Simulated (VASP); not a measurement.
Here is a VASP 6.6.1 calculation.

The input INCAR:

```
SYSTEM = In2SbAs
PREC     = Accurate       ! precision mode
ENCUT    = 520            ! plane-wave cutoff, eV
EDIFF    = 1E-7           ! SCF threshold, eV
ISMEAR   = 0              ! smearing method
SIGMA    = 0.02           ! smearing width, eV
LREAL    = .FALSE.        ! projectors in reciprocal space
LASPH    = .TRUE.         ! aspherical terms in the spheres
NELM     = 80             ! most SCF steps
ALGO     = Fast           ! electronic algorithm
ISIF     = 2              ! what is computed and relaxed
LWAVE    = .FALSE.        ! write WAVECAR
LCHARG   = .FALSE.        ! write CHGCAR
GGA      = PS             ! functional
NBANDS   = 86             ! bands
KPAR     = 2
```

File KPOINTS:

```
Automatic mesh
0
G
  2 2 2
  0 0 0
```

File POSCAR:

```
In2SbAs                                 
1.0
   -3.1435328784     -6.3260607791     -3.1635531709
   -6.2975892172      3.1721732275      3.1556808142
   -0.0107496034      6.3239317454     -6.3121554231
  In              Sb              As            
     8     4     4
Direct
     0.6411372202792888    0.4531341339962907    0.6597526355501397
     0.1150658898920843    0.2022360016236597    0.7782979638557628
     0.6411372202792888    0.4531341339962907    0.1597526355501398
     0.1150658898920843    0.2022360016236597    0.2782979638557628
     0.6103421771013572    0.9224266380360816    0.9024362732138851
     0.6103421771013572    0.9224266380360816    0.4024362732138854
     0.1362024792180848    0.6756937511241136    0.5338439707972946
     0.1362024792180848    0.6756937511241136    0.0338439707972945
     0.4999428144516664    0.2528319232661438    0.8751527335283711
     0.4999428144516664    0.2528319232661438    0.3751527335283711
     0.9951667059686603    0.9920606990502737    0.4990466726074457
     0.9951667059686603    0.9920606990502737    0.9990466726074460
     0.4983018138876446    0.7439228895757788    0.6250872236020509
     0.0038408992012141    0.5076939633276580    0.7513825268450498
     0.4983018138876446    0.7439228895757788    0.1250872236020509
     0.0038408992012141    0.5076939633276580    0.2513825268450499
```

KPOINTS_OPT

```
path XGY,LGZ,NGM,RG
15
line-mode
reciprocal
 0.0000000000  0.0000000000 -0.5000000000  X
 0.0000000000  0.0000000000  0.0000000000  G

 0.0000000000  0.0000000000  0.0000000000  G
 0.0000000000  0.5000000000  0.0000000000  Y

 0.0000000000  0.5000000000 -0.5000000000  L
 0.0000000000  0.0000000000  0.0000000000  G

 0.0000000000  0.0000000000  0.0000000000  G
 0.5000000000 -0.5000000000  0.0000000000  Z

 0.5000000000 -0.5000000000 -0.5000000000  N
 0.0000000000  0.0000000000  0.0000000000  G

 0.0000000000  0.0000000000  0.0000000000  G
 0.5000000000  0.0000000000  0.0000000000  M

 0.5000000000  0.0000000000 -0.5000000000  R
 0.0000000000  0.0000000000  0.0000000000  G
```

Potentials or basis: VASP PAW PBE potentials, release 64 (In_d, Sb, As).

Run with:

```console
$ cat potpaw_PBE.64/In_d/POTCAR potpaw_PBE.64/Sb/POTCAR potpaw_PBE.64/As/POTCAR > POTCAR
$ mpirun -np 8 vasp_std > vasp.out
```

Q: Predict the band gap along the path.

A: None (metal or under the smearing width).

Q: Predict the pressure.

A: 0.0 GPa.

Forces in eV/Å, atoms in the order of the input:
```
In   0.002  0.001  0.001
In  -0.001 -0.001 -0.001
In   0.002  0.001  0.001
In  -0.001 -0.001 -0.001
In   0.001 -0.001 -0.002
In   0.001 -0.001 -0.002
In  -0.001  0.001  0.001
In  -0.001  0.001  0.001
Sb   0.002  0.000  0.000
Sb   0.002  0.000  0.000
Sb  -0.001  0.001  0.001
Sb  -0.001  0.001  0.001
As   0.001 -0.001 -0.001
As  -0.002  0.001  0.000
As   0.001 -0.001 -0.001
As  -0.002  0.001  0.000
```

Caveat: the k mesh is coarse (spacing up to 0.43 Å⁻¹), so the values aren't converged; the PAW data sets were made with another functional, which shifts forces and pressure a little; spin-orbit coupling is left out, which moves the levels of the heavy elements.

The PBEsol band structure behind this (16 atoms in its input) took 13 min of wall time on 8 MPI ranks of Intel Xeon Platinum 8488C (Sapphire Rapids). The host was shared with other jobs, which can slow a run.
